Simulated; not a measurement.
# Relaxing KS

Level of theory: DFT PBE, scalar-relativistic, plane waves, PAW. Cutoff 420 eV, Γ-centred k mesh, Gaussian smearing, no spin polarisation in the final step.

KS was placed on the sites of a reported BeAu cell (P2_13, No. 198), with K in place of Be, S in place of Au, at a guessed volume.

```
CELL_PARAMETERS angstrom
6.22662 0.00000 0.00000
0.00000 6.22662 0.00000
0.00000 0.00000 6.22662
ATOMIC_POSITIONS crystal
K 0.84400 0.84400 0.84400
K 0.65600 0.15600 0.34400
K 0.34400 0.65600 0.15600
K 0.15600 0.34400 0.65600
S 0.15000 0.15000 0.15000
S 0.35000 0.85000 0.65000
S 0.65000 0.35000 0.85000
S 0.85000 0.65000 0.35000
```

Cell and atoms relax at zero pressure; the relaxation can't lower the symmetry of the start.

The zero of energy is the elements' standard structures at the same level; no fitted shifts are applied.

Task: Describe the relaxed structure.

Result: It keeps P2_13 (No. 198). The result has the FeSi (B20) structure. Conventional cell: a = 6.112 Å. K has 7 S at 3.21–3.33 Å and 6 K at 3.80 Å; S has 7 K at 3.21–3.33 Å and 6 S at 3.77 Å.

```
K S
1.0
     6.11231    0.00000    0.00000
     0.00000    6.11231    0.00000
     0.00000    0.00000    6.11231
K S
4 4
Direct
  0.83854 0.83854 0.83854
  0.66146 0.16146 0.33854
  0.33854 0.66146 0.16146
  0.16146 0.33854 0.66146
  0.15319 0.15319 0.15319
  0.34681 0.84681 0.65319
  0.65319 0.34681 0.84681
  0.84681 0.65319 0.34681
```

Task: What are its volume, energy, density and gap?

Result: The volume per atom is 28.54 Å³. The density is 2.07 g/cm³ and the energy over the elements is -0.36 eV/atom. The gap on the 6×6×6 mesh is 0 eV (a metal).

The final run used a 6×6×6 mesh on its 8-atom cell and 0.10 eV smearing. The k mesh leaves about 4 meV/atom of noise in metals. Symmetry constrained the relaxation, so the result can be a saddle point. The steps took roughly 120 core-seconds in all.

Cost: 2 runs of about 1.9 core-minutes in all, on Arm Neoverse V1 (shared hosts).